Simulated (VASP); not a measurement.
# CdTe (F-43m) in VASP: single point with PBE

Aim: the single point of CdTe with PBE.

All numbers are computed with VASP 6.6.1; they aren't measurements. Logs are shortened: lines on timing, memory, paths and dates and some standing lists are left out, and cuts for length are marked.

**What was measured.**

From a printed reference work, data compilation, for a bulk crystal of CdTe at 0 K: band gap 1.607 eV.

The runs below are set against these values where they give the same quantity.

**1. The cell of the first run**

The structure is cubic, space group F-43m (No. 216). Conventional cell: a = 6.618 Å, b = 6.618 Å, c = 6.618 Å, α = 90.00°, β = 90.00°, γ = 90.00°. Within 3.8 Å of Cd (site symmetry -43m) lie 4 Te at 2.87 Å. Within 3.8 Å of Te (site symmetry -43m) lie 4 Cd at 2.87 Å.

**2. Single point, PBE**

INCAR

```
SYSTEM = CdTe
ALGO = Normal
EDIFF = 1E-6
ENCUT = 500
GGA = PE
GGA_COMPAT = .FALSE.
ISIF = 2
ISMEAR = -1
LASPH = .TRUE.
LCHARG = .FALSE.
LREAL = .FALSE.
LWAVE = .FALSE.
NBANDS = 16
NELM = 120
PREC = Accurate
SIGMA = 0.01
```

KPOINTS

```
k-points
0
G
  6 6 6
  0 0 0
```

POSCAR

```
CdTe
1.0
    0.0000000000      3.3090598856      3.3090598856
    3.3090598856      0.0000000000      3.3090598856
    3.3090598856      3.3090598856      0.0000000000
Cd Te
1 1
Direct
    0.0000000000      0.0000000000      0.0000000000
    0.2500000000      0.2500000000      0.2500000000
```

Potentials or basis: VASP PAW PBE potentials, release 64 (Cd, Te).

Run with:

```console
$ cat potpaw_PBE.64/Cd/POTCAR potpaw_PBE.64/Te/POTCAR > POTCAR
$ mpirun -np 1 vasp_std > vasp.out
```

OUTCAR:

```text
SYSTEM = CdTe
   EDIFF = 1E-6
   ENCUT = 500
   GGA = PE
   ISIF = 2
   ISMEAR = -1
   LASPH = .TRUE.
   LREAL = .FALSE.
   NELM = 120
   PREC = Accurate

 ion  position               nearest neighbor table
   1  0.000  0.000  0.000-   2 2.87   2 2.87   2 2.87   2 2.87
   2  0.250  0.250  0.250-   1 2.87   1 2.87   1 2.87   1 2.87

  LATTYP: Found a face centered cubic cell.
 ALAT       =     6.6181197712

  Lattice vectors:

 A1 = (   0.0000000000,   3.3090598856,   3.3090598856)
 A2 = (   3.3090598856,   0.0000000000,   3.3090598856)
 A3 = (   3.3090598856,   3.3090598856,   0.0000000000)

Analysis of symmetry for initial positions (statically):
=====================================================================
 Subroutine PRICEL returns:
 Original cell was already a primitive cell.

 Routine SETGRP: Setting up the symmetry group for a
 face centered cubic supercell.

 Subroutine GETGRP returns: Found 24 space group operations
 (whereof 24 operations were pure point group operations)
 out of a pool of 48 trial point group operations.

The static configuration has the point symmetry T_d .

Analysis of symmetry for dynamics (positions and initial velocities):
=====================================================================
 Subroutine PRICEL returns:
 Original cell was already a primitive cell.

 Routine SETGRP: Setting up the symmetry group for a
 face centered cubic supercell.

 Subroutine GETGRP returns: Found 24 space group operations
 (whereof 24 operations were pure point group operations)
 out of a pool of 48 trial point group operations.

The dynamic configuration has the point symmetry T_d .

 Subroutine INISYM returns: Found 24 space group operations
 (whereof 24 operations are pure point group operations),
 and found     1 'primitive' translations

----------------------------------------------------------------------------------------

                                     Primitive cell

  volume of cell :      72.4676

  direct lattice vectors                    reciprocal lattice vectors
     0.000000000  3.309059886  3.309059886    -0.151100318  0.151100318  0.151100318
     3.309059886  0.000000000  3.309059886     0.151100318 -0.151100318  0.151100318
     3.309059886  3.309059886  0.000000000     0.151100318  0.151100318 -0.151100318

  length of vectors
     4.679717369  4.679717369  4.679717369     0.261713427  0.261713427  0.261713427

  position of ions in fractional coordinates (direct lattice)
     0.000000000  0.000000000  0.000000000
     0.250000000  0.250000000  0.250000000

  ion indices of the primitive-cell ions
   primitive index   ion index
                 1           1
                 2           2

----------------------------------------------------------------------------------------

 KPOINTS: k-points

Automatic generation of k-mesh.
 Grid dimensions read from file:
 generate k-points for:    6    6    6

 Generating k-lattice:

  Cartesian coordinates                     Fractional coordinates (reciprocal lattice)
    -0.025183386  0.025183386  0.025183386     0.166666667  0.000000000  0.000000000
     0.025183386 -0.025183386  0.025183386     0.000000000  0.166666667  0.000000000
     0.025183386  0.025183386 -0.025183386     0.000000000  0.000000000  0.166666667

  Length of vectors
     0.043618905  0.043618905  0.043618905

  Shift w.r.t. Gamma in fractional coordinates (k-lattice)
     0.000000000  0.000000000  0.000000000

 Subroutine IBZKPT returns following result:
 ===========================================

 Found     16 irreducible k-points:

 Following reciprocal coordinates:
            Coordinates               Weight
  0.000000  0.000000  0.000000      1.000000
  0.166667  0.000000  0.000000      8.000000
  0.333333  0.000000  0.000000      8.000000
  0.500000  0.000000  0.000000      4.000000
  0.166667  0.166667  0.000000      6.000000
  0.333333  0.166667  0.000000     24.000000
[... 8 lines left out ...]
 -0.333333  0.333333  0.166667     24.000000
 -0.333333  0.500000  0.166667     12.000000
   k-points           NKPTS =     16   k-points in BZ     NKDIM =     16   number of bands    NBANDS=     16
   number of dos      NEDOS =    301   number of ions     NIONS =      2
   total plane-waves  NPLWV =  46656
   dimension x,y,z NGX =    36 NGY =   36 NGZ =   36
   dimension x,y,z NGXF=    72 NGYF=   72 NGZF=   72
   ions per type =               1   1
   NGX,Y,Z   is equivalent  to a cutoff of  12.79, 12.79, 12.79 a.u.
   NGXF,Y,Z  is equivalent  to a cutoff of  25.58, 25.58, 25.58 a.u.
 SYSTEM =  CdTe
   PREC   = accura    normal or accurate (medium, high low for compatibility)
   ISTART =      0    job   : 0-new  1-cont  2-samecut
   ICHARG =      2    charge: 1-file 2-atom 10-const
   ISPIN  =      1    spin polarized calculation?
   LNONCOLLINEAR =      F non collinear calculations
   LSORBIT =      F    spin-orbit coupling
   LASPH  =      T    aspherical Exc in radial PAW
   ENCUT  =  500.0 eV  36.75 Ry    6.06 a.u.   8.53  8.53  8.53*2*pi/ulx,y,z
   NELM   =    120;   NELMIN=  2; NELMDL= -5     # of ELM steps
   EDIFF  = 0.1E-05   stopping-criterion for ELM
   LREAL  =      F    real-space projection
   EDIFFG = 0.1E-04   stopping-criterion for IOM
   NSW    =      0    number of steps for IOM
   IBRION =     -1    ionic relax: 0-MD 1-quasi-New 2-CG
   NFREE  =      0    steps in history (QN), initial steepest desc. (CG)
   ISIF   =      2    stress and relaxation
   ISYM   =      2    0-nonsym 1-usesym 2-fastsym
   POTIM  = 0.5000    time-step for ionic-motion
   TEBEG  =    0.0;   TEEND  =   0.0 temperature during run
   PSTRESS=    0.0 pullay stress
   NELECT =      18.0000    total number of electrons
   NUPDOWN=      -1.0000    fix difference up-down
   EMIN   =  10.00;   EMAX   =-10.00  energy-range for DOS
   EFERMI =   0.00;   METHOD = LEGACY
   ISMEAR =    -1;   SIGMA  =   0.01  broadening in eV -4-tet -1-fermi 0-gaus
   EFERMI_NEDOS =   21; number of points for ismear=-14 and -15
   IALGO  =     38    algorithm
   IMIX   =      4    mixing-type and parameters
     AMIX     =   0.40;   BMIX     =  1.00
     AMIX_MAG =   1.60;   BMIX_MAG =  1.00
  volume/ion in A,a.u.               =      36.23       244.52
  Fermi-wavevector in a.u.,A,eV,Ry     =   1.029085  1.944688 14.408773  1.059015
  Thomas-Fermi vector in A             =   2.163114
   LORBIT       =      0    0 simple, 1 ext, 2 COOP (PROOUT), +10 PAW based schemes
   GGA     = PE    functional components
   LHFCALC =     F    Hartree Fock is set to
   AEXX    =    0.0000 exact exchange contribution
   IVDW    =     0    specifies the selected vdW correction
   LEPSILON=     F    determine dielectric tensor
   LRPA    =     F    only Hartree local field effects (RPA)
 non-spin polarized calculation
  energy-cutoff  :      500.00
  volume of cell :       72.47
 maximum number of plane-waves:      1868
 NGX is ok and might be reduce to    36

 number of electron      18.0000006 magnetization

 Free energy of the ion-electron system (eV)
  ---------------------------------------------------
  ext. energy  EPLUGINS =         0.00000000
  ---------------------------------------------------
  free energy    TOTEN  =        -4.80703371 eV

  energy without entropy =       -4.80703371  energy(sigma->0) =       -4.80703371

 E-fermi :   2.0517     XC(G=0):  -8.3078

 val. band max:        1.8005967227   @ k =   0.0000   0.0000   0.0000
 cond. band min:       2.3816860744   @ k =   0.0000   0.0000   0.0000
 fundamental gap:      0.5810893516
 Fermi energy:         2.0516576516

 k-point     1 :       0.0000    0.0000    0.0000
  band No.  band energies     occupation
      1      -9.0328      2.00000
      2      -6.2931      2.00000
      3      -6.2931      2.00000
      4      -6.2931      2.00000
      5      -6.0766      2.00000
      6      -6.0766      2.00000
[... 8 lines left out ...]
     15      11.0456      0.00000
     16      11.0456      0.00000

 k-point     2 :       0.1667    0.0000    0.0000
  band No.  band energies     occupation
      1      -8.9471      2.00000
      2      -6.2777      2.00000
      3      -6.2777      2.00000
      4      -6.2161      2.00000
      5      -6.0775      2.00000
      6      -6.0775      2.00000
[... 8 lines left out ...]
     15      10.2398      0.00000
     16      10.2398      0.00000

 k-point     3 :       0.3333    0.0000    0.0000
  band No.  band energies     occupation
      1      -8.7765      2.00000
      2      -6.2510      2.00000
      3      -6.2510      2.00000
      4      -6.0741      2.00000
      5      -6.0741      2.00000
      6      -5.9728      2.00000
[... 8 lines left out ...]
     15      10.6072      0.00000
     16      10.6072      0.00000

 k-point     4 :       0.5000    0.0000    0.0000
  band No.  band energies     occupation
      1      -8.6931      2.00000
      2      -6.2406      2.00000
      3      -6.2406      2.00000
      4      -6.0691      2.00000
      5      -6.0691      2.00000
      6      -5.7722      2.00000
[... 8 lines left out ...]
     15      11.9532      0.00000
     16      11.9532      0.00000
[... 172 lines left out ...]
 k-point    14 :       0.5000    0.3333    0.1667
  band No.  band energies     occupation
      1      -8.6687      2.00000
      2      -6.2141      2.00000
      3      -6.2069      2.00000
      4      -6.1082      2.00000
      5      -6.0657      2.00000
      6      -5.7933      2.00000
[... 8 lines left out ...]
     15      11.8736      0.00000
     16      12.9368      0.00000

 k-point    15 :      -0.3333    0.3333    0.1667
  band No.  band energies     occupation
      1      -8.6163      2.00000
      2      -6.2073      2.00000
      3      -6.1951      2.00000
      4      -6.0958      2.00000
      5      -6.0732      2.00000
      6      -5.6438      2.00000
[... 8 lines left out ...]
     15      12.0944      0.00000
     16      12.7388      0.00000

 k-point    16 :      -0.3333    0.5000    0.1667
  band No.  band energies     occupation
      1      -8.5906      2.00000
      2      -6.1848      2.00000
      3      -6.1818      2.00000
      4      -6.1147      2.00000
      5      -6.0652      2.00000
      6      -5.6046      2.00000
[... 8 lines left out ...]
     15      12.6093      0.00000
     16      12.9484      0.00000

------------------------ aborting loop because EDIFF is reached ----------------------------------------

  FORCE on cell =-STRESS in cart. coord.  units (eV):
  Direction    XX          YY          ZZ          XY          YZ          ZX
  --------------------------------------------------------------------------------------
  -------------------------------------------------------------------------------------
  Total        0.0577263      0.0577263      0.0577263      0.0000000      0.0000000      0.0000000
  in kB        1.2762635      1.2762635      1.2762635      0.0000000      0.0000000      0.0000000
  external PRESSURE =       1.2762635 kB  Pullay stress =       0.0000000 kB

 VOLUME and BASIS-vectors are now :
 -----------------------------------------------------------------------------
  energy-cutoff  :      500.00
  volume of cell :       72.47
      direct lattice vectors                 reciprocal lattice vectors
     0.000000000  3.309059886  3.309059886    -0.151100318  0.151100318  0.151100318
     3.309059886  0.000000000  3.309059886     0.151100318 -0.151100318  0.151100318
     3.309059886  3.309059886  0.000000000     0.151100318  0.151100318 -0.151100318

 POSITION                                       TOTAL-FORCE (eV/Angst)
 -----------------------------------------------------------------------------------
      0.00000      0.00000      0.00000        -0.000000     -0.000000     -0.000000
      1.65453      1.65453      1.65453         0.000000      0.000000      0.000000
 -----------------------------------------------------------------------------------
    total drift:                               -0.000000     -0.000000     -0.000000

  FREE ENERGIE OF THE ION-ELECTRON SYSTEM (eV)
  ---------------------------------------------------
  free  energy   TOTEN  =        -4.8070337147 eV

  energy  without entropy=       -4.8070337147  energy(sigma->0) =       -4.80703371
```

Wall time 17 s (1 thread of Intel Xeon 8481C, shared host); peak memory 0.21 GiB.

Results:

```
Free energy            : -4.8070 eV
Pressure               : 0.1 GPa
Band gap on the k mesh : 0.58 eV
```

Caveat: semilocal functionals underestimate gaps, and a narrow one can read as zero; spin-orbit coupling is left out, which moves the levels of the heavy elements.

**3. Against experiment**

Step 2. Measured gap of CdTe: 1.607 eV (0 K; a printed reference work, data compilation). This calculation gives 0.58 eV (-1.03 eV). So large a miss can be the level of theory's own, or it may mean another phase, state or a wrong row. Spin-orbit coupling on Cd, Te is left out. The value is that of PBE, without temperature or zero-point motion. Semilocal functionals fall short of measured gaps as a rule.
